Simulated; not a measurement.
Relaxed sheet of W₂NCl₂ (a trial structure of the M2XT2 hcp type), cell area A = 8.381 Å²:

```
CELL_PARAMETERS angstrom
3.11085 0.00000 0.00000
-1.55543 2.69408 0.00000
0.00000 0.00000 35.85688
ATOMIC_POSITIONS crystal
W 0.33333 0.66667 0.50570
W 0.66667 0.33333 0.44252
N 0.00000 0.00000 0.47411
Cl 0.00000 0.00000 0.55857
Cl 0.00000 0.00000 0.38965
```

Computed with DFT PBE+D3(BJ), scalar-relativistic, plane waves, PAW. Settings: cutoff 420 eV, Γ-centred mesh 15×15×1 on the computed 5-atom cell, Gaussian smearing of 0.10 eV; no spin polarisation. No periodic images along c.

Under biaxial strain, atoms relaxed, stress positive in compression; ΔE is the free energy at this smearing, of which the stress is the derivative:

```csv
strain (%),σxx (N/m),σyy (N/m),ΔE (meV/cell),thickness (Å)
-2,6.552,6.552,66.24,6.142
+2,-5.285,-5.285,59.36,5.981
```

**Question.** Which in-plane elastic constants follow from the stresses?

**Answer.** With εxx = εyy = ε the tension along x is (C11 + C12)ε. The central difference gives C11 + C12 = (6.552 − (-5.285))/0.04 = 295.9 N/m and C22 + C12 = 295.9 N/m. The layer modulus for a change of area, (C11 + C22 + 2C12)/4, is 148.0 N/m.

**Question.** Do the energies agree?

**Answer.** The second difference [ΔE(−ε) + ΔE(+ε)]/(A·ε²) = (66.24 + 59.36) meV/(8.381 Å² × 0.0004) × 16.02 N/m per eV/Å² = 600.2 N/m should equal C11 + C22 + 2C12 = 591.9 N/m; they differ by 1.4 %, so the two routes agree. The stress in compression and in tension differ in size because of the third-order constants.

**Question.** The unstrained thickness between the outer atoms is 6.057 Å. How does it respond?

**Answer.** d ln t/dε = (5.981 − 6.142)/(6.057 × 0.04) = -0.66: the sheet thins as it is stretched, as its bonds turn towards the plane.

Spin polarisation was left out, and a magnetic state may lie lower.

Wall-clock times with 5 atoms in the input, where recorded: PBE+D3(BJ) cell relaxation, 41 s; PBE+D3(BJ) relaxation (5 runs), 62 s to 1.8 min each. They ran on one thread (processor not recorded). The times give a sense of scale, and aren't a controlled comparison. The program was a development build.
